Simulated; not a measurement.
**Review of an SCF result for YTiO3**

System: YTiO3, an unrelaxed test cell, picked because its SCF is hard; the cell holds 20 atoms.

Theory: development build ahead of 0.2.0, DFT, PBE, PAW (an earlier, harder data set), plane waves, scalar-relativistic.

```yaml
crystal:
  lattice:
    - [5.305368, 0.0, 0.0]
    - [0.0, 5.667642, 0.0]
    - [0.0, 0.0, 7.595778]
  atoms:
    - { symbol: O, position: [0.1292881, 0.45285, 0.25012227] }
    - { symbol: O, position: [0.19578751, 0.19130124, 0.55766675] }
    - { symbol: O, position: [0.19750841, 0.19724406, 0.93992237] }
    - { symbol: O, position: [0.31339024, 0.69872028, 0.55579132] }
    - { symbol: O, position: [0.31816997, 0.68733424, 0.94078788] }
    - { symbol: O, position: [0.38011024, 0.96115286, 0.75112287] }
    - { symbol: O, position: [0.61661415, 0.04333469, 0.25514645] }
    - { symbol: O, position: [0.70055106, 0.30573298, 0.05842039] }
    - { symbol: O, position: [0.6877983, 0.30599105, 0.44205065] }
    - { symbol: O, position: [0.816072, 0.81468518, 0.05688434] }
    - { symbol: O, position: [0.8185766, 0.80868996, 0.44195243] }
    - { symbol: O, position: [0.8768572, 0.54852963, 0.75567461] }
    - { symbol: Ti, position: [0.00548303, 0.5029023, 0.9974599], spin: 1.0 }
    - { symbol: Ti, position: [0.9958383, 0.50708557, 0.5071358], spin: -1.0 }
    - { symbol: Ti, position: [0.50609181, 0.00308525, 0.9981633], spin: 1.0 }
    - { symbol: Ti, position: [0.5025971, 1.00082113, 0.50639153], spin: -1.0 }
    - { symbol: "Y", position: [0.03015296, 0.92535974, 0.7550937] }
    - { symbol: "Y", position: [0.48677169, 0.43059413, 0.2560643] }
    - { symbol: "Y", position: [0.51957512, 0.57722802, 0.75749791] }
    - { symbol: "Y", position: [0.97721646, 0.06816908, 0.25437361] }
hamiltonian:
  xc: pbe
  pseudopotentials: { kind: paw }
kpoints:
  mp_grid: { grid: [1, 1, 1], shift: [0, 0, 0] }
magnetization:
  spin_polarized: true
scf:
  occupations: { method: fermi_dirac }
```

Settings in force: cutoff 930 eV, smearing width 0.1 eV; default search for lower states.

The run converged after 27 iterations in all: ferrimagnetic, site moments Ti13 0.39, Ti14 -0.40, Ti15 0.43, Ti16 -0.36 μB, total 0.10 μB per cell.

One k-point is far from converged for this cell: the case tests the SCF and predicts nothing for the material.

A semilocal functional without U tends to delocalise d and f electrons, and can give a metal where the real compound is an insulator.

Site moments are taken inside atomic spheres and don't add up to the total.

Task: The run converged. Is this the lowest state of the cell, and if not, what lies lower and how is it reached?

Result: No. A state 1.3 meV/atom (0.026 eV per cell) lower exists in this cell: magnetic with very unequal moments on like atoms, site moments Ti13 -0.42, Ti14 -0.46, Ti15 -0.29, Ti16 -0.21 μB, total -1.98 μB per cell. It was reached from: standard search for lower states [Ti13 1.00, Ti14 -1.00, Ti15 1.00, Ti16 -1.00 μB]. States within about 5 meV/atom are too close for this mesh, smearing and search to settle their order. “Lowest” means lowest among the runs made in this cell. Sign patterns typed on Ti13 Ti14 Ti15 Ti16: +-+-; other orders that fit weren't typed. No run without spin polarisation was made.

Time and hardware: of two timed runs behind this (PBE single point; inputs of 20 atoms), the shorter took 12 s of wall time and the longer 1.8 min, on 4 threads (processor not recorded).
